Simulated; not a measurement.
**Reading a calculation: zincblende-structured GdBi**

Computed with an electronic-structure code (plane waves, PAW, 420 eV cutoff): PBE+U (U_eff = 6 eV on Gd 4f), scalar-relativistic, collinear spin, Γ-centred 6×6×3 mesh, 0.05 eV Gaussian smearing; PAW files: the program's generated set soft_2.

This is a trial structure: such lanthanide and actinide compounds mostly take the rock-salt structure.

The relaxed structure (symmetry read at 0.01 Å). The structure is cubic, space group F-43m (No. 216). The conventional cell has a = 7.153 Å, b = 7.153 Å, c = 7.153 Å, α = 90.00°, β = 90.00°, γ = 90.00°. Gd (site symmetry -43m) is surrounded by 4 Bi at 3.10 Å. Bi (site symmetry -43m) is surrounded by 4 Gd at 3.10 Å. (Neighbours are counted to 15 % beyond the shortest distance.)

Task: Should it be a metal or an insulator?

Result: Formal charges Gd³⁺, Bi³⁻ leave Gd³⁺ with an open 4f⁷ shell. A part-filled shell gives a gap only if something splits it: here on each such atom exchange fills one spin channel and leaves the other empty, so the half-filled shell acts almost as a closed one, and the gap is 1.19 eV.

Task: What kind of gap is it?

Result: It is direct, 1.19 eV. Within 0.6 eV of the edges the projected states are 70 % Bi 6p at the top of the valence band and 92 % Gd 5d at the bottom of the conduction band. Spin–orbit coupling, left out here, shifts 6p levels by as much as this gap and could close it. The valence edge mixes anion p with metal states, so the bond is partly covalent and the gap isn't a plain transfer from Bi to Gd.

Task: What moment should the f shell carry?

Result: Hund's first rule gives Gd³⁺ with 7 f electrons 7 unpaired spins, a spin moment of 7 μB; the run has 7.13 μB on Gd (atomic spheres) and 7.02 f electrons on orthogonalised orbitals. The moment is close to the ion's, so in this run the shell is localised and nearly fully polarised.

Task: How ionic is it?

Result: Bader charges against formal ones: Gd +1.49 (+3), Bi −1.49 (−3). The cations give up 50 % of the formal charge; Bader charges stay under formal ones because the anions' density reaches into the cations' basins, the more so the higher the formal charge and the softer the anion.

Task: How stiff is it, in energy terms?

Result: B0·V0 = 32.3 GPa × 45.76 Å³ = 9.22 eV/atom sets the scale: near the minimum ΔE ≈ ½ B0 V0 x², with x = V/V0 − 1, and a pressure of 0.3 GPa squeezes the volume by about 1 %. At the ends of the curve: x = −5.5 % predicts 14.0 meV/atom and the run gives 15.4; x = +10.0 % predicts 46.0 meV/atom and the run gives 39.1. Compression costs more and expansion less than the parabola says, since the crystal stiffens as it shrinks; B0′ measures that.

All results together:

| Property | Result |
| --- | --- |
| Volume | 45.75 Å³/atom |
| Band gap | 1.19 eV |
| Smallest direct gap | 1.19 eV (over both spins) |
| Magnetic state | antiferromagnetic |
| Site spin moments | Gd 7.13, -7.13 μB |
| Spin moment of the cell | 0.00 μB |
| Bader charges | Gd 1.49; Bi -1.49 e |
| f electrons (orthogonalised atomic orbitals) | Gd 7.02 |
| Bulk modulus (Birch–Murnaghan) | 32 GPa |
| Pressure derivative B0′ | 4.1 |

Scalar-relativistic only: spin–orbit splittings of the heavy atoms' levels are missing. The run wasn't fully tested for a lower electronic state. Site moments are of spin, integrated over atomic spheres.

Cost: 8 of the runs behind this (inputs of 4 atoms) needed 24 s to 4.4 min of wall time each (median 27 s), on 2 threads of Intel Xeon Platinum 8488C (Sapphire Rapids). Launch command: `dft run input.yaml --threads 2 --pin off --max-ram 2662MiB --backend cpu --events-out ev --progress --plain --runs-dir out`. The hosts were shared with other jobs. The program was a development build.
